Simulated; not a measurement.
# EuF2 (MoSi2-type structure)

Computed with an electronic-structure code (plane waves, PAW, 420 eV cutoff): PBE, scalar-relativistic, collinear spin, 14×14×14 k-mesh, Gaussian smearing of 0.05 eV. The datasets are the program's generated set soft_2.

```
CELL_PARAMETERS angstrom
-1.69781 1.69781 3.72839
1.69781 -1.69781 3.72839
1.69781 1.69781 -3.72839
ATOMIC_POSITIONS crystal
Eu 0.00000 0.00000 0.00000
F 0.34102 0.34102 0.00000
F 0.65898 0.65898 0.00000
```

The start was a prototype's sites filled with these elements. The Crystallography Open Database lists the compound in space group Fm-3m, so this is a trial structure.

Magnetic state: ferromagnetic, site spin moments Eu 6.72 μB.

Cell and atoms are those of this level's equilibrium.

The cell has space group I4/mmm (read at 0.01 Å). In it the stress is 0.00, 0.00, 0.00, 0.00, 0.00, 0.00 GPa and the largest force component 0.000 eV/Å. Each change below starts from this cell, without further relaxation. Stress is in GPa, positive in compression, in the order xx, yy, zz, yz, xz, xy; energies are counted from the cell above and are free energies with the smearing's entropy, which match forces and stress in a metal.

One atom was moved along a Cartesian axis, and these forces appeared. Which atom, and about how far?
```
atom  Fx (eV/Å)     Fy      Fz
 Eu1      0.000  0.000   0.172
  F2      0.000  0.000   0.609
  F3      0.000  0.000  -0.781
```

Atom 3 (F) is moved by 0.12 Å along z; the energy changes by 47.3 meV per cell.

Semilocal functionals without a Hubbard U often give a metal, as here, for f-electron compounds that are insulators. Spin–orbit coupling, which matters for such heavy elements, is left out. The run wasn't fully tested for a lower electronic state. Site moments are of spin, integrated over atomic spheres.

Time and hardware: of two timed runs behind this (inputs of 3 atoms), the shorter needed 42 s of wall time and the longer 53 s, on 2 threads of Arm Neoverse V2. Of these: PBE single point, 42 s. Launch command: `dft run input.yaml --threads 2 --pin off --max-ram 2662MiB --backend cpu --events-out ev --progress --plain --runs-dir out`. The hosts were shared with other jobs. The program was a development build.
